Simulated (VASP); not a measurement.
# H (Fm-3m) in VASP: a series of runs

The runs below take H through density of states, electric field gradients, with PBE.

All numbers are computed with VASP 6.6.1; they aren't measurements. Logs are shortened: lines on timing, memory, paths and dates and some standing lists are left out, and cuts for length are marked.

## (1) The crystal as given

Symmetry: Fm-3m, No. 225, cubic system. The conventional cell has a = 2.284 Å, b = 2.284 Å, c = 2.284 Å, α = 90.00°, β = 90.00°, γ = 90.00°. H (site symmetry m-3m) has 12 H at 1.61 Å as nearest neighbours.

The real solid is made of molecules; this cell is a model form.

## (2) Density of states, PBE

The input, POSCAR:

```
H
1.0
    0.0000000000      1.1418383380      1.1418383380
    1.1418383380      0.0000000000      1.1418383380
    1.1418383380      1.1418383380      0.0000000000
H
1
Direct
    0.0000000000      0.0000000000      0.0000000000
```

The input, INCAR.step1:

```
ALGO     = Normal         # electronic algorithm
EDIFF    = 1E-6           # SCF threshold, eV
ENCUT    = 520            # plane-wave cutoff, eV
GGA      = PE             # functional
ISIF     = 2              # what is computed and relaxed
ISMEAR   = -1             # smearing method
LASPH    = T              # aspherical terms in the spheres
LCHARG   = T              # write CHGCAR
LREAL    = F              # projectors in reciprocal space
LWAVE    = F              # write WAVECAR
NBANDS   = 6              # bands
NELM     = 100            # most SCF steps
PREC     = Accurate       # precision mode
SIGMA    = 0.05           # smearing width, eV
```

The input, KPOINTS.step1:

```
k-points
0
Gamma
  20 20 20
```

The input, INCAR.step2:

```
ALGO     = Normal         # electronic algorithm
EDIFF    = 1E-6           # SCF threshold, eV
ENCUT    = 520            # plane-wave cutoff, eV
GGA      = PE             # functional
ICHARG   = 11             # starting density
ISIF     = 2              # what is computed and relaxed
ISMEAR   = -5             # smearing method
LASPH    = T              # aspherical terms in the spheres
LCHARG   = F              # write CHGCAR
LORBIT   = 11             # projections on sites
LREAL    = F              # projectors in reciprocal space
LWAVE    = F              # write WAVECAR
NBANDS   = 6              # bands
NEDOS    = 2001           # points of the DOS
NELM     = 100            # most SCF steps
PREC     = Accurate       # precision mode
SIGMA    = 0.05           # smearing width, eV
```

The input, KPOINTS.step2:

```
k-points
0
Gamma
  30 30 30
```

Potentials or basis: VASP PAW PBE potentials, release 64 (H).

Started as:

```sh
cat potpaw_PBE.64/H/POTCAR > POTCAR
cp INCAR.step1 INCAR
cp KPOINTS.step1 KPOINTS
mpirun -np 1 vasp_std > vasp.out
cp INCAR.step2 INCAR
cp KPOINTS.step2 KPOINTS
mpirun -np 1 vasp_std > vasp.out
```

OUTCAR:

```text
EDIFF = 1E-6
   ENCUT = 520
   GGA = PE
   ICHARG = 11
   ISIF = 2
   ISMEAR = -5
   LASPH = T
   LORBIT = 11
   LREAL = F
   NELM = 100
   PREC = Accurate

 ion  position               nearest neighbor table
   1  0.000  0.000  0.000-

  LATTYP: Found a face centered cubic cell.
 ALAT       =     2.2836766760

  Lattice vectors:

 A1 = (   0.0000000000,   1.1418383380,   1.1418383380)
 A2 = (   1.1418383380,   0.0000000000,   1.1418383380)
 A3 = (   1.1418383380,   1.1418383380,   0.0000000000)

Analysis of symmetry for initial positions (statically):
=====================================================================
 Subroutine PRICEL returns:
 Original cell was already a primitive cell.

 Routine SETGRP: Setting up the symmetry group for a
 face centered cubic supercell.

 Subroutine GETGRP returns: Found 48 space group operations
 (whereof 48 operations were pure point group operations)
 out of a pool of 48 trial point group operations.

The static configuration has the point symmetry O_h .

Analysis of symmetry for dynamics (positions and initial velocities):
=====================================================================
 Subroutine PRICEL returns:
 Original cell was already a primitive cell.

 Routine SETGRP: Setting up the symmetry group for a
 face centered cubic supercell.

 Subroutine GETGRP returns: Found 48 space group operations
 (whereof 48 operations were pure point group operations)
 out of a pool of 48 trial point group operations.

The dynamic configuration has the point symmetry O_h .

 Subroutine INISYM returns: Found 48 space group operations
 (whereof 48 operations are pure point group operations),
 and found     1 'primitive' translations

----------------------------------------------------------------------------------------

                                     Primitive cell

  volume of cell :       2.9774

  direct lattice vectors                    reciprocal lattice vectors
     0.000000000  1.141838338  1.141838338    -0.437890359  0.437890359  0.437890359
     1.141838338  0.000000000  1.141838338     0.437890359 -0.437890359  0.437890359
     1.141838338  1.141838338  0.000000000     0.437890359  0.437890359 -0.437890359

  length of vectors
     1.614803264  1.614803264  1.614803264     0.758448350  0.758448350  0.758448350

  position of ions in fractional coordinates (direct lattice)
     0.000000000  0.000000000  0.000000000

  ion indices of the primitive-cell ions
   primitive index   ion index
                 1           1

----------------------------------------------------------------------------------------

 KPOINTS: k-points

Automatic generation of k-mesh.
 Grid dimensions read from file:
 generate k-points for:   30   30   30

 Generating k-lattice:

  Cartesian coordinates                     Fractional coordinates (reciprocal lattice)
    -0.014596345  0.014596345  0.014596345     0.033333333  0.000000000  0.000000000
     0.014596345 -0.014596345  0.014596345     0.000000000  0.033333333  0.000000000
     0.014596345  0.014596345 -0.014596345     0.000000000  0.000000000  0.033333333

  Length of vectors
     0.025281612  0.025281612  0.025281612

  Shift w.r.t. Gamma in fractional coordinates (k-lattice)
     0.000000000  0.000000000  0.000000000

 TETIRR: Found   3593 inequivalent tetrahedra from   162000

 Subroutine IBZKPT returns following result:
 ===========================================

 Found    752 irreducible k-points:

 Following reciprocal coordinates:
            Coordinates               Weight
  0.000000  0.000000  0.000000      1.000000
  0.033333  0.000000  0.000000      8.000000
  0.066667  0.000000  0.000000      8.000000
  0.100000  0.000000  0.000000      8.000000
  0.133333  0.000000  0.000000      8.000000
  0.166667  0.000000  0.000000      8.000000
[... 16 lines left out ...]
  0.233333  0.033333  0.000000     24.000000
  0.266667  0.033333  0.000000     24.000000
 [... further k-points ...]
   k-points           NKPTS =    752   k-points in BZ     NKDIM =    752   number of bands    NBANDS=      6
   number of dos      NEDOS =   2001   number of ions     NIONS =      1
   total plane-waves  NPLWV =   1728
   dimension x,y,z NGX =    12 NGY =   12 NGZ =   12
   dimension x,y,z NGXF=    24 NGYF=   24 NGZF=   24
   ions per type =               1
   NGX,Y,Z   is equivalent  to a cutoff of  12.35, 12.35, 12.35 a.u.
   NGXF,Y,Z  is equivalent  to a cutoff of  24.71, 24.71, 24.71 a.u.
 SYSTEM =  unknown system
   PREC   = accura    normal or accurate (medium, high low for compatibility)
   ISTART =      0    job   : 0-new  1-cont  2-samecut
   ICHARG =     11    charge: 1-file 2-atom 10-const
   ISPIN  =      1    spin polarized calculation?
   LNONCOLLINEAR =      F non collinear calculations
   LSORBIT =      F    spin-orbit coupling
   LASPH  =      T    aspherical Exc in radial PAW
   ENCUT  =  520.0 eV  38.22 Ry    6.18 a.u.   3.00  3.00  3.00*2*pi/ulx,y,z
   NELM   =    100;   NELMIN=  2; NELMDL=  0     # of ELM steps
   EDIFF  = 0.1E-05   stopping-criterion for ELM
   LREAL  =      F    real-space projection
[... 7 lines left out ...]
   TEBEG  =    0.0;   TEEND  =   0.0 temperature during run
   PSTRESS=    0.0 pullay stress
   NELECT =       1.0000    total number of electrons
   NUPDOWN=      -1.0000    fix difference up-down
   EMIN   =  10.00;   EMAX   =-10.00  energy-range for DOS
   EFERMI =   0.00;   METHOD = LEGACY
   ISMEAR =    -5;   SIGMA  =   0.05  broadening in eV -4-tet -1-fermi 0-gaus
   EFERMI_NEDOS =   21; number of points for ismear=-14 and -15
   IALGO  =     38    algorithm
   IMIX   =      4    mixing-type and parameters
     AMIX     =   0.40;   BMIX     =  1.00
     AMIX_MAG =   1.60;   BMIX_MAG =  1.00
  volume/ion in A,a.u.               =       2.98        20.09
  Fermi-wavevector in a.u.,A,eV,Ry     =   1.137960  2.150432 17.618895  1.294952
  Thomas-Fermi vector in A             =   2.274664
   LORBIT       =     11    0 simple, 1 ext, 2 COOP (PROOUT), +10 PAW based schemes
   GGA     = PE    functional components
   LHFCALC =     F    Hartree Fock is set to
   AEXX    =    0.0000 exact exchange contribution
   IVDW    =     0    specifies the selected vdW correction
   LEPSILON=     F    determine dielectric tensor
   LRPA    =     F    only Hartree local field effects (RPA)
 non-spin polarized calculation
 Fermi weights with tetrahedron method with Bloechl corrections
  energy-cutoff  :      520.00
  volume of cell :        2.98
 maximum number of plane-waves:        92

 number of electron       1.0000000 magnetization

 Free energy of the ion-electron system (eV)
  ---------------------------------------------------
  ext. energy  EPLUGINS =         0.00000000
  ---------------------------------------------------
  free energy    TOTEN  =        -2.14696185 eV

  energy without entropy =       -2.14696185  energy(sigma->0) =       -2.14696185

 E-fermi :   2.9201     XC(G=0): -11.1000

 val. band max:        2.8763923421   @ k =  -0.2000   0.3333   0.1333
 cond. band min:       2.9383833187   @ k =   0.5000   0.2667   0.0667
 fundamental gap:      0.0619909766
 Fermi energy:         2.9200823481

 k-point     1 :       0.0000    0.0000    0.0000
  band No.  band energies     occupation
      1     -13.5082      2.00000
      2      58.1634      0.00000
      3      73.6694      0.00000
      4      73.6694      0.00000
      5      73.6694      0.00000
      6      77.0476      0.00000

 k-point     2 :       0.0333    0.0000    0.0000
  band No.  band energies     occupation
      1     -13.4149      2.00000
      2      57.5499      0.00000
      3      71.2302      0.00000
      4      72.8963      0.00000
      5      72.8963      0.00000
      6      76.7632      0.00000

 k-point     3 :       0.0667    0.0000    0.0000
  band No.  band energies     occupation
      1     -13.1350      2.00000
      2      55.7109      0.00000
      3      67.8377      0.00000
      4      71.5405      0.00000
      5      71.5405      0.00000
      6      77.6751      0.00000

 k-point     4 :       0.1000    0.0000    0.0000
  band No.  band energies     occupation
      1     -12.6691      2.00000
      2      52.7622      0.00000
      3      65.1792      0.00000
      4      70.2018      0.00000
      5      70.2018      0.00000
      6      79.1460      0.00000

 k-point     5 :       0.1333    0.0000    0.0000
  band No.  band energies     occupation
      1     -12.0177      2.00000
      2      49.0670      0.00000
      3      63.2408      0.00000
      4      68.9961      0.00000
      5      68.9961      0.00000
      6      80.8521      0.00000
[... 136 lines left out ...]
 k-point    21 :       0.1667    0.0333    0.0000
  band No.  band energies     occupation
      1     -11.3981      2.00000
      2      46.3796      0.00000
      3      61.2431      0.00000
      4      65.8788      0.00000
      5      71.7933      0.00000
      6      79.2737      0.00000

 k-point    22 :       0.2000    0.0333    0.0000
  band No.  band energies     occupation
      1     -10.4399      2.00000
      2      42.2772      0.00000
      3      59.9618      0.00000
      4      64.9534      0.00000
      5      70.9125      0.00000
      6      79.2942      0.00000

 k-point    23 :       0.2333    0.0333    0.0000
  band No.  band energies     occupation
      1      -9.2998      2.00000
      2      38.1530      0.00000
      3      58.9496      0.00000
      4      64.2133      0.00000
      5      70.1660      0.00000
      6      77.4821      0.00000

 k-point    24 :       0.2667    0.0333    0.0000
  band No.  band energies     occupation
      1      -7.9808      2.00000
      2      34.1053      0.00000
      3      58.1418      0.00000
      4      63.6593      0.00000
      5      69.5670      0.00000
      6      75.3842      0.00000

 [... further k-points ...]
[... 5 lines left out ...]
  --------------------------------------------------------------------------------------
  -------------------------------------------------------------------------------------
  Total       -0.0171411     -0.0171411     -0.0171411     -0.0000000      0.0000000      0.0000000
  in kB       -9.2236931     -9.2236931     -9.2236931     -0.0000000      0.0000000      0.0000000
  external PRESSURE =      -9.2236931 kB  Pullay stress =       0.0000000 kB

 VOLUME and BASIS-vectors are now :
 -----------------------------------------------------------------------------
  energy-cutoff  :      520.00
  volume of cell :        2.98
      direct lattice vectors                 reciprocal lattice vectors
     0.000000000  1.141838338  1.141838338    -0.437890359  0.437890359  0.437890359
     1.141838338  0.000000000  1.141838338     0.437890359 -0.437890359  0.437890359
     1.141838338  1.141838338  0.000000000     0.437890359  0.437890359 -0.437890359

 POSITION                                       TOTAL-FORCE (eV/Angst)
 -----------------------------------------------------------------------------------
      0.00000      0.00000      0.00000        -0.000000     -0.000000     -0.000000
 -----------------------------------------------------------------------------------
    total drift:                               -0.000000     -0.000000     -0.000000

  FREE ENERGIE OF THE ION-ELECTRON SYSTEM (eV)
  ---------------------------------------------------
  free  energy   TOTEN  =        -2.1469618507 eV

  energy  without entropy=       -2.1469618507  energy(sigma->0) =       -2.14696185

 total charge

# of ion       s       p       d       tot
------------------------------------------
    1        0.405   0.027   0.000   0.431
```

Run time: 6.7 s. Hardware: 1 thread of Intel Xeon Platinum 8488C (Sapphire Rapids), shared host; peak memory 0.11 GiB.

Results:

```yaml
Valence_electrons_inside_the_program's_atomic_spheres: H 0.43
```

States per cell in windows of 0.5 eV (zero at the Fermi level; states under -8 eV left out):
| from (eV) | total | H1_s | H1_p | H1_d |
| --- | --- | --- | --- | --- |
| -8.0 | 0.03 | 0.01 | 0.00 | 0.00 |
| -7.5 | 0.03 | 0.01 | 0.00 | 0.00 |
| -7.0 | 0.04 | 0.01 | 0.00 | 0.00 |
| -6.5 | 0.03 | 0.01 | 0.00 | 0.00 |
| -6.0 | 0.04 | 0.02 | 0.00 | 0.00 |
| -5.5 | 0.04 | 0.02 | 0.00 | 0.00 |
| -5.0 | 0.04 | 0.01 | 0.00 | 0.00 |
| -4.5 | 0.04 | 0.02 | 0.00 | 0.00 |
| -4.0 | 0.04 | 0.02 | 0.00 | 0.00 |
| -3.5 | 0.04 | 0.02 | 0.00 | 0.00 |
| -3.0 | 0.04 | 0.02 | 0.00 | 0.00 |
| -2.5 | 0.05 | 0.02 | 0.00 | 0.00 |
| -2.0 | 0.04 | 0.02 | 0.00 | 0.00 |
| -1.5 | 0.05 | 0.02 | 0.00 | 0.00 |
| -1.0 | 0.05 | 0.02 | 0.00 | 0.00 |
| -0.5 | 0.05 | 0.02 | 0.00 | 0.00 |
| 0.0 | 0.06 | 0.03 | 0.00 | 0.00 |
| 0.5 | 0.06 | 0.03 | 0.00 | 0.00 |
| 1.0 | 0.06 | 0.03 | 0.00 | 0.00 |
| 1.5 | 0.06 | 0.03 | 0.00 | 0.00 |
| 2.0 | 0.06 | 0.03 | 0.00 | 0.00 |
| 2.5 | 0.05 | 0.03 | 0.00 | 0.00 |
| 3.0 | 0.06 | 0.03 | 0.00 | 0.00 |
| 3.5 | 0.06 | 0.03 | 0.00 | 0.00 |
| 4.0 | 0.05 | 0.03 | 0.00 | 0.00 |
| 4.5 | 0.06 | 0.03 | 0.00 | 0.00 |
| 5.0 | 0.05 | 0.03 | 0.00 | 0.00 |
| 5.5 | 0.05 | 0.03 | 0.00 | 0.00 |
| 6.0 | 0.05 | 0.03 | 0.00 | 0.00 |
| 6.5 | 0.05 | 0.03 | 0.00 | 0.00 |
| 7.0 | 0.05 | 0.03 | 0.00 | 0.00 |
| 7.5 | 0.06 | 0.04 | 0.00 | 0.00 |

Caveat: tetrahedron occupations give inexact forces and stress in metals.

## (3) Electric field gradients, PBE (volume scaled by 1.04, crystal datasets)

The input, INCAR:

```
SYSTEM = H
ALGO = Normal
EDIFF = 1E-8
ENCUT = 520
GGA = PE
ISIF = 2
ISMEAR = -1
LASPH = .True.
LCHARG = .False.
LEFG = .True.
LREAL = .False.
LWAVE = .False.
NBANDS = 6
NELM = 100
PREC = Accurate
SIGMA = 0.05
```

The input, KPOINTS:

```
k-points
0
Gamma
  20 20 20
  0 0 0
```

The input, POSCAR:

```
H
1.0
    0.0000000000      1.1568642498      1.1568642498
    1.1568642498      0.0000000000      1.1568642498
    1.1568642498      1.1568642498      0.0000000000
H
1
Direct
    0.0000000000      0.0000000000      0.0000000000
```

Potentials or basis: VASP PAW PBE potentials, release 64 (H).

Started as:

```sh
cat potpaw_PBE.64/H/POTCAR > POTCAR
mpirun -np 1 vasp_std > vasp.out
```

OUTCAR:

```text
SYSTEM = H
   EDIFF = 1E-8
   ENCUT = 520
   GGA = PE
   ISIF = 2
   ISMEAR = -1
   LASPH = .True.
   LREAL = .False.
   NELM = 100
   PREC = Accurate

 ion  position               nearest neighbor table
   1  0.000  0.000  0.000-

  LATTYP: Found a face centered cubic cell.
 ALAT       =     2.3137284996

  Lattice vectors:

 A1 = (   0.0000000000,   1.1568642498,   1.1568642498)
 A2 = (   1.1568642498,   0.0000000000,   1.1568642498)
 A3 = (   1.1568642498,   1.1568642498,   0.0000000000)

Analysis of symmetry for initial positions (statically):
=====================================================================
 Subroutine PRICEL returns:
 Original cell was already a primitive cell.

 Routine SETGRP: Setting up the symmetry group for a
 face centered cubic supercell.
[... 397 lines left out ...]
  in kB      -46.7406764    -46.7406764    -46.7406764      0.0000000      0.0000000     -0.0000000
  external PRESSURE =     -46.7406764 kB  Pullay stress =       0.0000000 kB

 VOLUME and BASIS-vectors are now :
 -----------------------------------------------------------------------------
  energy-cutoff  :      520.00
  volume of cell :        3.10
      direct lattice vectors                 reciprocal lattice vectors
     0.000000000  1.156864250  1.156864250    -0.432202828  0.432202828  0.432202828
     1.156864250  0.000000000  1.156864250     0.432202828 -0.432202828  0.432202828
     1.156864250  1.156864250  0.000000000     0.432202828  0.432202828 -0.432202828

 POSITION                                       TOTAL-FORCE (eV/Angst)
 -----------------------------------------------------------------------------------
      0.00000      0.00000      0.00000        -0.000000      0.000000      0.000000
 -----------------------------------------------------------------------------------
    total drift:                                0.000000     -0.000000      0.000000

  FREE ENERGIE OF THE ION-ELECTRON SYSTEM (eV)
  ---------------------------------------------------
  free  energy   TOTEN  =        -2.1437680859 eV

  energy  without entropy=       -2.1427136158  energy(sigma->0) =       -2.14324085

 Electric field gradients (V/A^2)
---------------------------------------------------------------------
 ion       V_xx      V_yy      V_zz      V_xy      V_xz      V_yz
---------------------------------------------------------------------
   1      -0.000    -0.000    -0.000    -0.001    -0.001    -0.001
---------------------------------------------------------------------

 Electric field gradients after diagonalization (V/A^2)
 (convention: |V_zz| > |V_xx| > |V_yy|)
----------------------------------------------------------------------
 ion       V_xx      V_yy      V_zz     asymmetry (V_yy - V_xx)/ V_zz
----------------------------------------------------------------------
   1       0.001     0.001    -0.002       0.000
----------------------------------------------------------------------

           NMR quadrupolar parameters

 Cq : quadrupolar parameter    Cq=e*Q*V_zz/h
 eta: asymmetry parameters     (V_yy - V_xx)/ V_zz
 Q  : nuclear electric quadrupole moment in mb (millibarn)
----------------------------------------------------------------------
 ion       Cq(MHz)       eta       Q (mb)
----------------------------------------------------------------------
   1      -0.000       0.000       1.000
----------------------------------------------------------------------
```

Run time: 2.1 s. Hardware: 1 thread of Intel Xeon Platinum 8488C (Sapphire Rapids), shared host; peak memory 0.1 GiB.

What came out:

```
Free energy            : -2.1438 eV
Pressure               : -4.7 GPa
Band gap on the k mesh : none (metal or under the smearing width)
```

Levels at points of the mesh, in eV from the Fermi level:
| k point | band 1 | band 2 |
| --- | --- | --- |
| (0.00, 0.00, 0.00) | -15.97 | 53.61 |
| (0.50, 0.00, 0.00) | 0.96 | 9.25 |
| (0.50, 0.50, 0.00) | 7.13 | 15.62 |

Electric field gradients, principal values (V/Å²):
```tsv
atom	Vxx	Vyy	Vzz
1 H	0.001	0.001	-0.002
```
